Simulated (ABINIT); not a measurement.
Crystal: CuO.

```
Cu O
1.0
     2.83633    0.00000    0.00000
    -1.41816    2.45633    0.00000
     0.00000    0.00000    2.76811
Cu O
1 1
Direct
  0.00000 0.00000 0.00000
  0.66667 0.33333 0.50000
```

Measurements of this composition are mostly on another form, of space group No. 15.

| Property | Result |
| --- | --- |
| Program | ABINIT 10.8.3 (patched build) |
| Task | single point |
| Functional | PBE |
| Potentials or basis | JTH PAW PBE v2.0 |
| Cutoff | 707 eV |
| k mesh | 11 × 11 × 10 |
| Occupations | fermi-dirac, width 0.05 eV |
| Spin | no spin polarisation |

On this cell: pressure -0.8 GPa; largest force under 0.003 eV/Å; band gap on the k mesh none (metal or under the smearing width).

The same run follows on a disturbed copy (atoms moved at random, drawn with an rms of 0.05 Å):

```
CELL_PARAMETERS angstrom
2.83633 0.00000 0.00000
-1.41816 2.45633 0.00000
0.00000 0.00000 2.76811
ATOMIC_POSITIONS crystal
Cu 0.01187 0.00460 0.98089
O 0.64528 0.32784 0.50761
```

Task: What does the disturbed cell give?

Result: The energy (extrapolated to zero smearing) moves by +3.0 meV/atom; pressure 0.1 GPa; largest force 0.284 eV/Å; band gap on the k mesh none (metal or under the smearing width).

Forces in eV/Å, atoms in the order of the input:
```
Cu   0.048 -0.028  0.279
O   -0.048  0.028 -0.279
```

Stress tensor (GPa, compression positive):
```
 3.68 -0.36 -0.78
-0.36  3.30 -0.29
-0.78 -0.29 -6.64
```

Caveats: an odd number of electrons without spin polarisation forces a metal; a magnetic or distorted state may lie lower; the run has no spin polarisation; semilocal functionals often make such compounds metallic where correlation or magnetic order opens a gap, which also shifts bond lengths.

Run times: of two timed runs behind this (PBE single point; inputs of 2 atoms), the shorter needed 13 s of wall time and the longer 67 s, on 4 MPI ranks of Arm Neoverse V2. Launch command: `mpirun --bind-to none -np 4 abinit run.abi > log 2>&1`. The hosts were shared with other jobs, which can slow a run.
